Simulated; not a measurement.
Structure relaxation of TeOs3

Method: DFT PBE, scalar-relativistic, plane waves, PAW. Cutoff 420 eV, Γ-centred k mesh, Gaussian smearing, no spin polarisation in the final step.

The start puts TeOs3 on the Cu3Au (L1_2) structure type (Pm-3m, No. 221), with Te in place of Au, Os in place of Cu, at a guessed volume.

```
Te Os
1.0
     4.14438    0.00000    0.00000
     0.00000    4.14438    0.00000
     0.00000    0.00000    4.14438
Te Os
1 3
Direct
  0.00000 0.00000 0.00000
  0.00000 0.50000 0.50000
  0.50000 0.00000 0.50000
  0.50000 0.50000 0.00000
```

Cell and atoms relax at zero pressure; the relaxation can't lower the symmetry of the start. After a coarse first stage the cell is made exact in the group found at 0.06 Å.

Formation energies are uncorrected and refer to the elements' standard structures at the same level.

Which crystal results?

It keeps Pm-3m (No. 221). The result has the Cu3Au (L1_2) structure. Conventional cell: a = 3.988 Å. Around Te lie 12 Os at 2.82 Å; Os is coordinated by 4 Te at 2.82 Å and 8 Os at 2.82 Å.

Space group Pm-3m (No. 221). a = 3.988 Å, b = 3.988 Å, c = 3.988 Å, α = 90.00°, β = 90.00°, γ = 90.00°
```csv
atom,site,symmetry,x,y,z
Te,1a,m-3m,0.0000,0.0000,0.0000
Os,3c,4/mm.m,0.0000,0.5000,0.5000
```

What are its volume, energy, density and gap?

The volume per atom is 15.86 Å³ and the density is 18.28 g/cm³. The energy over the elements is 0.97 eV/atom. The gap on the 12×12×12 mesh is 0 eV (a metal).

The final run used a 12×12×12 mesh on its 4-atom cell and 0.10 eV smearing. For metals, differences of a few meV/atom aren't resolved. Spin–orbit coupling is left out. Symmetry constrained the relaxation, so the result can be a saddle point. The steps took roughly 26 core-seconds in all.

Cost: 3 runs of about 0.44 core-minutes in all, on Intel Xeon 6975P-C (Granite Rapids) (shared hosts).